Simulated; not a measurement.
Settings compared: NaLuSe$_{2}$

The input file (plane waves):

```yaml
crystal:
  lattice:
    - [2.014378, 3.489005, 0.0]
    - [-2.014378, 3.489005, 0.0]
    - [0.0, -2.326, 6.807627]
  atoms:
    - { symbol: Lu, position: [0.0, 0.0, 0.0] }
    - { symbol: Se, position: [0.25716, 0.25716, 0.77148] }
    - { symbol: Se, position: [0.74284, 0.74284, 0.22852] }
    - { symbol: Na, position: [0.5, 0.5, 0.5] }
kpoints:
  mp_grid: { grid: [5, 5, 5], shift: [0, 0, 0] }
magnetization:
  spin_polarized: true
scf:
  occupations: { method: fermi_dirac, width: 0.0212 }
hamiltonian:
  pseudopotentials: { kind: paw }
  xc: r2scan
basis:
  ecutwfc: 500
total_charge: -1.0
output:
  forces: true
  stress: true
  eigenvalues: true
  write_density: true
  write_potential: true
  elf: true
  volumetric_format: npy
```

Launch command:

```bash
dft run input.yaml --threads 1 --pin off --max-ram 2560MiB --backend cpu --events-out ev --progress --plain --runs-dir out
```

Origin of the cell: a known structure type with other elements, at an estimated volume, so it need not be a known compound.

Output of this run (shortened):

```
SCF iter   1: F=—  HF=-27187.715278 eV  Δρ=3.68e-2  dr2=6.97e0  dr2_τ=2.56e-2  dr2_m=0.00e0  M=0.000 μB ∫|m|=0.000 μB
SCF iter   2: F=—  HF=-27186.372529 eV  Δρ=2.57e-2  dr2=2.79e0  dr2_τ=5.63e-3  dr2_m=0.00e0  M=0.000 μB ∫|m|=0.000 μB  defer=27
SCF iter   3: F=—  HF=-27185.022202 eV  Δρ=1.29e-2  dr2=3.17e-1  dr2_τ=8.22e-3  dr2_m=5.19e-2  M=1.000 μB ∫|m|=1.000 μB  defer=28
SCF iter   4: F=—  HF=-27185.322440 eV  Δρ=1.07e-2  dr2=3.13e-1  dr2_τ=5.03e-3  dr2_m=1.21e-2  M=0.488 μB ∫|m|=0.535 μB  defer=36
SCF iter   5: F=—  HF=-27185.217548 eV  Δρ=6.70e-3  dr2=9.65e-2  dr2_τ=2.38e-3  dr2_m=4.92e-3  M=0.425 μB ∫|m|=0.473 μB  defer=60
[… 4 lines left out …]
SCF iter  10: F=—  HF=-27185.168403 eV  Δρ=6.34e-5  dr2=1.43e-6  dr2_τ=1.47e-7  dr2_m=2.65e-6  M=0.113 μB ∫|m|=0.120 μB  defer=57
SCF iter  11: F=—  HF=-27185.168302 eV  Δρ=3.49e-5  dr2=3.46e-6  dr2_τ=4.14e-8  dr2_m=0.00e0  M=0.000 μB ∫|m|=0.000 μB  defer=31
SCF iter  12: F=—  HF=-27185.168304 eV  Δρ=1.95e-5  dr2=1.25e-6  dr2_τ=1.94e-8  dr2_m=0.00e0  M=0.000 μB ∫|m|=0.000 μB  defer=31
SCF iter  13: F=—  HF=-27185.168304 eV  Δρ=1.46e-5  dr2=7.11e-7  dr2_τ=1.87e-8  dr2_m=0.00e0  M=0.000 μB ∫|m|=0.000 μB  defer=31
SCF iter  14: F=-27185.168303 eV  HF=-27185.168303 eV  Δρ=3.86e-6  dr2=6.74e-8  dr2_τ=4.21e-10  dr2_m=0.00e0  M=0.000 μB ∫|m|=0.000 μB
SCF 1 converged in 14 iterations: F = -27185.168303 eV  dr2 = 6.74e-8
SCF converged after 14 iterations
Magnetization: 0.0000 μB (33.5000 up, 33.5000 down)
Absolute magnetization: 0.0000 μB (∫|ρ↑−ρ↓|)
Spin contamination: 0.0000 ħ² per cell (⟨S²⟩ above its minimum at these occupations)
Per-site moments (μB) at R_I (Å): [(0.0, 1.154295), (0.0, 1.154295), (0.0, 1.154295), (0.0, 1.225472)]
Free energy (F): -27185.168303 eV
Harris-Foulkes:  -27185.168303 eV  (|F-HF|=1.43e-8)
Internal energy: -27185.163697 eV  (E = F + TS)
E sigma→0 (E₀):  -27185.166000 eV
Entropy (-TS):   -0.004606 eV (-1.152 meV/atom)
Fermi energy:    11.606348 eV
--- Per-component energies (eV) ---
  E_band       = -1034.707907
  E_kinetic    = 796.693539
  E_local      = -13968.490681  (includes V_loc(G=0)·N_el)
  E_nonlocal   = -504.550176
  E_hartree    = 6231.298310
  E_xc         = -460.786679
  E_vxc        = -576.535578  (∫ρ·V_xc dr)
  E_paw        = -11501.349101  (= ΣΔE_a)
  E_vpaw       = 723.897112  (= ΣTr[D̂ρ^β])
  E_aug_tail   = -0.000407  (compensation charges beyond the density's cutoff)
  E_vtau       = 31.693366  (kinetic-family band-sum trace: ∫τ·v_τ [+ j·A + Jᵃ·Aᵃ] dr)
  E_ewald      = -7775.100218
  E_core_change = -2.878285  (= ΣΔE_core)
  E_smearing   = -0.004606  (= −TS)
[… 3 lines left out …]
--- Forces (eV/Å), atoms counted from 1 ---
  atom   1  Lu     0.000000     0.000000     0.000000
  atom   2  Se     0.000000    -0.000000    -0.520799
  atom   3  Se    -0.000000     0.000000     0.520799
  atom   4  Na    -0.000000     0.000000     0.000000
  max |Σ_I F_I| component: 5.78e-19 eV/Å
--- Stress (GPa, compression-positive) ---
       -4.825881       0.000000       0.000000
       -0.000000      -4.825881       0.000000
        0.000000       0.000000      -3.280229
  P = ⅓ Tr σ = -4.3107 GPa (-43.107 kbar)
```

The same input was run again with these changes:

1. `basis.xc_grid` default → 3
2. `scf.convergence.dr2_threshold` default → 1.0e-11; `kpoints.mp_grid.grid` [5, 5, 5] → [2, 2, 2]
3. `basis.ecutrho_ratio` default → 0; `scf.max_iter` default → 50

```
 run            end  SCF iterations  P (GPa)  max force component (eV/Å)  moment (μB)  ΔE(σ→0) (meV/atom)
base      converged              14        –                       0.521         0.00                   0
   1      converged              14        –                       0.521         0.00                0.00
   2      converged              17        –                       0.412         0.25               61.72
   3  input refused               0        –                           –            –                   –
```

Energies are compared only where functional, datasets, charge and starting cell are the same.

Not properties of the system: run 2 (too coarse or loose: `kpoints.mp_grid.grid` = [2, 2, 2]).

Caveats of the base run: charged cell with a uniform background, whose pressure depends on convention; no moments, though an odd count or open d shells may carry them; no spin-orbit coupling, though heavy elements are present; spin is on but no moment was typed; the k mesh is coarse if the cell is a metal.

Time of the base run: 32 s on 1 thread of Arm Neoverse V2, with other jobs on the host, peak memory 0.66 GiB, from the program's own first density.
